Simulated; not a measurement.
# LaTe (rocksalt): how the settings move a single-point run

Question: which choices in the input matter for LaTe (rocksalt)?

Computed with an electronic-structure code (reference: DFT PBE, scalar-relativistic, plane waves, PAW, unless a step's input says otherwise).

2 further runs of the same task are left out: 1 for a known fault of the program, 1 that didn't finish.

## (1) Starting point

The structure is cubic, space group Fm-3m (No. 225). The conventional cell has a = 6.422 Å, b = 6.422 Å, c = 6.422 Å, α = 90.00°, β = 90.00°, γ = 90.00°. La (site symmetry m-3m) has 6 Te at 3.21 Å as nearest neighbours. Te (site symmetry m-3m) has 6 La at 3.21 Å as nearest neighbours.

As a file:

```
La Te
1.0
     0.00000    3.21100    3.21100
     3.21100    0.00000    3.21100
     3.21100    3.21100    0.00000
La Te
1 1
Direct
  0.50000 0.50000 0.50000
  0.00000 0.00000 0.00000
```

## (2) Reference

input.yaml

```yaml
crystal:
  lattice:
    - [0.0, 3.2110005518, 3.2110005518]
    - [3.2110005518, 0.0, 3.2110005518]
    - [3.2110005518, 3.2110005518, 0.0]
  atoms:
    - { symbol: La, position: [0.5, 0.5, 0.5] }
    - { symbol: Te, position: [0.0, 0.0, 0.0] }
basis:
  ecutwfc: 420
  ecutrho_ratio: 4
kpoints:
  mp_grid: { grid: [6, 6, 6] }
hamiltonian:
  xc: pbe
scf:
  occupations: { method: gaussian, width: 0.05 }
output:
  forces: true
  stress: true
  eigenvalues: true
```

The run is started by

```bash
$ dft run input.yaml --threads 4 --pin off --max-ram 6144MiB --backend cpu --events-out ev --progress --plain --runs-dir out
```

## (3) Variant: starting moments, spin_polarized true

input.yaml: that of step 2 with these lines changed.

```diff
@@ -6,4 +6,4 @@
   atoms:
-    - { symbol: La, position: [0.5, 0.5, 0.5] }
-    - { symbol: Te, position: [0.0, 0.0, 0.0] }
+    - { symbol: La, position: [0.5, 0.5, 0.5], spin: -1.0 }
+    - { symbol: Te, position: [0.0, 0.0, 0.0], spin: 2.0 }
 basis:
@@ -20,2 +20,7 @@
   stress: true
-  eigenvalues: true
+  write_density: true
+  write_potential: true
+  elf: true
+  volumetric_format: npy
+magnetization:
+  spin_polarized: true
```

## (4) Changed: accuracy low

input.yaml: that of step 2 with these lines changed.

```diff
@@ -20,2 +20,6 @@
   stress: true
-  eigenvalues: true
+  write_density: true
+  write_potential: true
+  elf: true
+  volumetric_format: npy
+accuracy: low
```

What does the calculation give? Wanted: for each run, ending; energy change; pressure; gap; force.

As calculated:

| run | ending | energy change | pressure (GPa) | gap (eV) | force (eV/Å) | cycles | time |
| --- | --- | --- | --- | --- | --- | --- | --- |
| reference | converged | 0 | 1.7 | 0.00 | 0.00 | 6 | 1 s |
| 1: starting moments, spin_polarized true | converged | 0.0 meV/atom | 1.7 | 0.00 | 0.00 | 11 | 5.1 s |
| 2: accuracy low | converged | 0.0 meV/atom | 1.7 | 0.00 | 0.00 | 6 | 1.2 s |

Times don't compare one to one where runs were asked for different outputs or read a saved state (see the inputs); cycles may leave out searches for a lower state.

Residual by cycle in the longest SCF loop of each run; runs are numbered as in the table. The quantity is the density residual dr2, in eV.

| cycle | reference | run 1 | run 2 |
| --- | --- | --- | --- |
| 1 | 0.00314 | 2.71 | 0.00314 |
| 2 | 4.8e-4 | 0.801 | 4.8e-4 |
| 3 | 5.1e-5 | 0.0569 | 5.1e-5 |
| 4 | 7.3e-6 | 0.00318 | 7.3e-6 |
| 5 | 3.7e-7 | 1.5e-4 | 3.7e-7 |
| 6 | 5.4e-9 | 4.1e-6 | 5.4e-9 |
| 7 | - | 1.5e-6 | - |
| 8 | - | 7.4e-8 | - |
| 9 | - | 5.0e-9 | - |
| 10 | - | 5.2e-11 | - |
| 11 | - | 8.9e-13 | - |

What this shows: Of the converged runs whose energies compare with the reference's, none moves it noticeably. Of the variants the dearest is «starting moments, spin_polarized true» (5.1 s), the cheapest «accuracy low» (1.2 s), on a shared host.

Timing: 3 timed runs behind this (inputs of 2 atoms) needed 1 to 5.1 s of wall time each, on 4 threads of Arm Neoverse N1. Among them: PBE single point, 1 s. The machines were shared, and the program was a development build.
